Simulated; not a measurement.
SnS:

```
Sn S
1.0
     2.28523   -2.75952    0.00000
     2.28523    2.75952    0.00000
     0.00000    0.00000    3.61376
Sn S
1 1
Cartesian
  0.0000 0.0000 0.0000
  2.2852 0.0000 1.8069
```

The cell was built by a generator and needn't be a form met in nature.

Below is the output of the program for this cell. Logs are shortened: lines on timing, memory, paths and dates and some standing lists are left out, and cuts for length are marked.

```text
Warning: RAYON_NUM_THREADS=1 ignored (pool sized by the plan → 1); use --threads N
hamiltonian.pseudopotentials.datasets: crystal makes datasets for this crystal and solves the spheres of its atoms anew in each pass: cutoff 290.0 eV, the density's 1160.0 eV; for an error of 0.50 meV an atom under PBE, 1.0 meV for the cell; an energy difference from a run of another recipe may be off by several times the error for the cell, under r2SCAN by more, where some 0.1 meV an atom stays at smaller errors; in a run that uses the all-electron wave functions in the spheres, carries its plane waves along with the cell (elastic.basis: deformed) or is on a recipe of such a run or, without exact exchange, of a hybrid, they include no finite-basis correction of the energy (for plane waves above the cutoff): energies differ from those of runs with it by up to 1.1 meV an atom at a dataset_error of 0.2 meV (4 under r2SCAN), and by more at a larger error or with an open f shell (one dataset_recipe, of a run without it, keeps both alike, but for a hybrid, which always has it); S in spheres of 1.376 Å, 6 of its electrons in bands; Sn in spheres of 1.376 Å, 14 of its electrons in bands
zone centre: on kpoints.mp_grid the ground state, and the responses unless they are solved on pairs of k-points, stand on 84 of the mesh's 448 k-points, reduced under 8 symmetry operations, with k and −k counted as one. Each operation leaves every solved displacement unchanged or reverses it
Engine: dft, x86_64-unknown-linux-gnu
Pseudopotentials: kind: all_electron
Pseudopotential: Sn, paw, valence charge 14, recommended cutoff 290 eV (normal), crystal/all_electron/pbesol/scalar/gaussian/Sn, Koelling and Harmon's equation, gaussian nucleus
Pseudopotential: S, paw, valence charge 6, recommended cutoff 290 eV (normal), crystal/all_electron/pbesol/scalar/gaussian/S, Koelling and Harmon's equation, gaussian nucleus
Functional definition: PBEsol
  exchange = pbesol_x
  correlation = pbesol_c
Crystal: 2 atoms, lattice volume = 45.578 Å³
Basis set: ecut = 290 eV, 479 PW (Γ), exchange–correlation on 40×40×48 points (8 copies of the dense FFT grid, shifted against one another)
Bands: 14, of which v1, the nominal top of the filled ones, is band 10 counted from 1 (9 counted from 0)
Symmetry: 8 space group operations
k-points: 84 of 448
Non-local potential: Sn, projectors of the file, l = 0: 1, l = 1: 1, l = 2: 2
Non-local potential: S, projectors of the file, l = 0: 1, l = 1: 1, l = 2: 2
PAW form: soft (Blöchl's): semilocal exchange-correlation on the pseudo side does not see the compensation charge
PAW one-centre angular grid: Sn, 590 points (default); XC on its mesh's 1863 points in the sphere
PAW one-centre angular grid: S, 110 points (default); XC on its mesh's 1989 points in the sphere
Initial density: superposition of atomic densities (neutral atoms: chi_scale 0, normalization atom)
Initial wavefunctions: pseudopotential atomic-orbital guess
Functional: x = pbesol(κ = 0.804, μ = 0.12345679012345678), c = pbesol(β = 0.046)
iter 1 solved again at ethr=6.73e-3 eV; its pass at ethr=1.00e-1 eV (dr2=1.35e0 eV) is discarded
[... 19 lines left out ...]
Harris-Foulkes:  -178860.949143 eV  (|F-HF|=2.91e-11)
Internal energy: -178860.943661 eV  (E = F + TS)
E sigma→0 (E₀):  -178860.946402 eV
Entropy (-TS):   -0.005482 eV (-2.741 meV/atom)
Past the cutoff: waves up to 1.5 times it would add -0.000113 eV an atom, which no energy here includes
By the cutoff:   a pressure is off by up to 0.009 GPa (6 times that energy over an atom's volume, and 0.004 GPa: a bound that held against runs at twice the plane waves)
Past the cutoffs: a stress includes 0.0005 GPa for waves and charges beyond them
In the spheres:  the bands' charges fall short by 1.2e-6 e at most (sound up to 1e-3)
Fermi energy:    11.130520 eV
--- Per-component energies (eV) ---
  E_band       = -44.626128
  E_kinetic    = 189.493594
  E_local      = -1053.212665  (includes V_loc(G=0)·N_el)
  E_nonlocal   = 174.417093
  E_hartree    = 510.300470
  E_xc         = -116.085338
  E_vxc        = -146.461003  (∫ρ·V_xc dr)
  E_paw        = -180474.362722  (= ΣΔE_a)
  E_vpaw       = -3732.628360  (= ΣTr[D̂ρ^β])
  E_ewald      = -1594.658348
  E_smearing   = -0.005482  (= −TS)
  E_closure    = 3503.164256  (closes the sum)
  Σ components = -178860.949143   (vs F -178860.949143, Δ=0.00e0)
  The terms above E_closure are by the made datasets' own strengths, without shells solved beside the bands.
--- Band table (eV; the first three rows and the last of 84) ---
  k-point 0: bands = ["-10.3818", "-10.3817", "-10.2939", "-10.2880", "-10.2719", "-2.5050", "5.6921", "8.4523", "8.8114", "9.9458", "15.5481", "15.9852", "16.1201", "17.4444"]
  k-point 1: bands = ["-10.3810", "-10.3694", "-10.2977", "-10.2861", "-10.2773", "-2.3454", "5.0232", "8.6397", "9.1101", "10.0609", "15.4516", "16.0791", "16.1782", "17.2084"]
  k-point 2: bands = ["-10.3795", "-10.3432", "-10.3064", "-10.2893", "-10.2804", "-1.9178", "3.7168", "9.1407", "9.8198", "10.3482", "14.0043", "15.4538", "15.8740", "16.7436"]
  k-point 83: bands = ["-10.3467", "-10.3456", "-10.3207", "-10.2641", "-10.2566", "-0.3102", "6.0168", "7.6012", "8.0443", "8.9922", "9.8750", "10.8076", "11.0027", "23.0556"]
--- Phonons (Γ-DFPT): 6 representative perturbations + reference, on 84 of 448 k-points (Σ response iterations 69) ---
  k mesh reduced under 8 symmetry operations, with k and −k counted as one. Each operation leaves every solved displacement unchanged or reverses it
  ASR residual: 1.781e-4 → 0.000e0 eV/Å²; symmetrization residual: 5.550e-5 eV/Å²
  ASR residual per site (eV/Å²): 1.78e-4 6.86e-5
  Γ frequencies (cm⁻¹): -139.44 -118.76 -111.46 0.00 0.00 0.00
  non-analytic LO–TO correction: not included (Born effective charges unavailable; polar crystals: no LO–TO splitting at Γ)
```

Task: Write the input and the command behind it.

Result: Phonons with PBEsol, no spin polarisation. The files as run (others can give the same):

input.yaml
```yaml
crystal:
  lattice:
    - [2.28523, -2.75952, 0.0]
    - [2.28523, 2.75952, 0.0]
    - [0.0, 0.0, 3.61376]
  atoms:
    - { symbol: Sn, position: [0.0, 0.0, 0.0] }
    - { symbol: S, position: [0.5, 0.5, 0.5] }
kpoints:
  mp_grid: { grid: [8, 8, 7] }
scf:
  occupations: { method: fermi_dirac, width: 0.05 }
hamiltonian:
  xc: pbesol
  pseudopotentials: { kind: all_electron, datasets: crystal }
output: {}
phonons:
  method: dfpt
```

Potentials or basis: all-electron PAW datasets made for the crystal.
Launch:
```sh
$ dft run input.yaml --threads 1 --pin off --max-ram 3072MiB --backend cpu --events-out ev --progress --plain --runs-dir out
```

Caveat: a metal's response needs a denser mesh; some modes are imaginary.

The PBEsol phonon run behind this took 5.8 min of wall time on one thread of Intel Xeon at 2.5 GHz (Skylake/Cascade Lake), with a peak memory of 0.55 GiB. The host was shared with other jobs. The program was a development build.
